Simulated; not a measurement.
Computed with DFT PBE, scalar-relativistic, plane waves, PAW. Settings: cutoff 420 eV, Γ-centred meshes spaced at most about 0.3 Å⁻¹, and about 0.25 Å⁻¹ or finer for metals (2π included), Gaussian smearing. Spin is collinear in cells that carry moments; the others ran without spin or lost their moments.

Temperature and zero-point effects are left out.

Compare these two cells of Mg₃NiSe₄, each relaxed at this level.

A. (parallel moments up to 1.2 μB)

```xyz
8
Lattice="3.8264 -5.4127 0.0000 3.8264 5.4127 0.0000 0.0000 0.0000 3.8247" Properties=species:S:1:pos:R:3 pbc="T T T"
Mg    1.9132    2.7064    0.0000
Mg    1.9132   -2.7064    0.0000
Mg    3.8264    0.0000    1.9124
Ni    0.0000    0.0000    1.9124
Se    5.8761    0.0000    0.0000
Se    3.8264   -2.7616    1.9124
Se    1.7767    0.0000    0.0000
Se    3.8264    2.7616    1.9124
```

B. (no moments)

```xyz
8
Lattice="3.8285 0.0000 0.0000 0.0000 3.8285 0.0000 0.0000 0.0000 10.6676" Properties=species:S:1:pos:R:3 pbc="T T T"
Mg    0.0000    0.0000    0.0000
Mg    1.9142    1.9142    2.7449
Mg    1.9142    1.9142    7.9226
Ni    0.0000    0.0000    5.3338
Se    0.0000    0.0000    2.8508
Se    1.9142    1.9142    5.3338
Se    0.0000    0.0000    7.8167
Se    1.9142    1.9142    0.0000
```

Question: Which placement of the atoms is lower in energy, and by how much?

Answer: B is lower, by 13 meV/atom. The two share one framework of sites and differ in which element sits where. A has Mg and Ni ordered on rock salt sites, space group Cmmm (No. 65), 19.8 Å³/atom and no gap on its mesh; B has Mg and Ni ordered on rock salt sites, space group P4/mmm (No. 123), 19.5 Å³/atom and no gap. Counting Se atoms around Mg and Ni (those within 1.25 times the shortest such distance or 1.15 times the sum of covalent radii; a plus sign parts nearer from farther groups), A has Mg 6, Ni 6 and B has Mg 6, Ni 2+4. Their magnetic states differ too. In A, around Mg on a site of symmetry 2/m lie 6 Se at 2.71 Å; Ni is surrounded by 6 Se at 2.61–2.65 Å; Se on a site of symmetry 2mm is surrounded by 2 Ni at 2.61 Å and 4 Mg at 2.71–2.80 Å; 2 more sites not described. In B, around Mg on a site of symmetry 4/mmm lie 6 Se at 2.71–2.85 Å; Ni has 2 Se at 2.48 Å and 4 Se at 2.71 Å; Se on a site of symmetry 4mm has 1 Ni at 2.48 Å and 5 Mg at 2.71–2.85 Å; 3 more sites not described. Both come from invented guesses. The lowest form computed isn't among them: it has Mg and Ni ordered on nickel arsenide sites, space group P-3m1 (No. 164), 19.8 Å³/atom and lies 17 meV/atom below the best shown.

The k mesh leaves some 4 meV/atom of noise in the energy of each metallic cell. No Hubbard U is applied to the 3d shell of Ni. The magnetic state reached may not be the lowest. Cells relaxed within their symmetry can be saddle points.
